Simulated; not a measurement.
## Pressure against volume in Hf₄H₃

It was reached by relaxing an invented guess, and it needn't be the stable form of this composition.

Computed with DFT PBE, scalar-relativistic, plane waves, PAW. Plane waves to 420 eV, an 8×8×8 mesh through Γ for the 7-atom cell and 0.10 eV Gaussian smearing; no spin polarisation.

```
CELL_PARAMETERS angstrom
4.59735 0.00000 0.00000
0.00000 4.59735 0.00000
0.00000 0.00000 4.68955
ATOMIC_POSITIONS crystal
Hf 0.25614 0.25614 0.26073
Hf 0.74386 0.74386 0.26073
Hf 0.74386 0.25614 0.73927
Hf 0.25614 0.74386 0.73927
H 0.00000 0.00000 0.00000
H 0.00000 0.00000 0.50000
H 0.50000 0.50000 0.00000
```

The cell was set to several volumes, with shape and atoms relaxed at each where symmetry leaves them free. Pressure is positive in compression, and energies count from the lowest row. No row has a gap on its mesh.

| row | V (Å³/atom) | P (GPa) | ΔE (meV/atom) |
| --- | --- | --- | --- |
| 1 | 12.460 | 19.58 | 94.2 |
| 2 | 12.885 | ? | ? |
| 3 | 13.310 | 8.44 | 21.3 |
| 4 | 13.735 | 3.93 | 5.1 |
| 5 | 14.160 | -0.01 | 0.0 |
| 6 | 14.584 | -3.44 | 4.7 |
| 7 | 15.009 | -6.42 | 17.8 |
| 8 | 15.575 | -9.80 | 46.7 |

Question: Find B = −V·ΔP/ΔV from rows 4 and 6 and from rows 1 and 3, and from the two its slope B′ and its value B0 at zero pressure.

Answer: Rows 4 and 6 give −(13.735 + 14.584)/2 × (-3.44 − (3.93))/(14.584 − 13.735) = 122.9 GPa at a mean pressure of 0.25 GPa. Rows 1 and 3 give −(12.460 + 13.310)/2 × (8.44 − (19.58))/(13.310 − 12.460) = 168.9 GPa at a mean pressure of 14.01 GPa. So B′ = (168.9 − 122.9)/(14.01 − (0.25)) = 3.34 and B0 = 122.9 − 3.34 × (0.25) = 122.1 GPa. A third-order Birch–Murnaghan fit to all the energies gives B0 = 122.2 GPa and B′ = 3.5.

Question: Estimate the pressure and energy of row 2.

Answer: From row 5, V0 = 14.160 × (1 + (-0.01)/122.1) = 14.159 Å³/atom. Murnaghan's form P = (B0/B′)·[(V0/V)^B′ − 1] gives (122.1/3.34) × [(14.159/12.885)^3.34 − 1] = 13.53 GPa; the computed pressure is 13.61 GPa, so the estimate is off by -0.08 GPa. The work of compression from row 3, with the mean of the two pressures, gives ΔE = 21.3 + (13.53 + 8.44)/2 × (13.310 − 12.885)/160.2 × 1000 = 50.4 meV/atom (1 eV/Å³ = 160.2 GPa); the computed value is 50.4 meV/atom.

Spin–orbit coupling, which can matter for Hf, is left out. The cell is a metal run without spin; a magnetic state may lie lower. All volumes keep the k mesh of the relaxed cell. A later test with randomly moved atoms came back to the same energy, though modes that don't fit the test's cell weren't probed.

Wall time of the runs with 7 atoms in the input, where recorded: PBE cell relaxation (2 runs), 47 s to 3.7 min each; PBE fixed-volume relaxation (7 runs), 2.6 to 3.6 min each. They ran on one thread of AMD EPYC 7R43 (Zen 3). Launch command: `dft run input.yaml --threads 1 --pin off --max-ram 2560MiB --backend cpu --events-out ev --progress --plain --runs-dir out`. Each time covers all that its run computed. The hosts were shared, and the program was a development build.
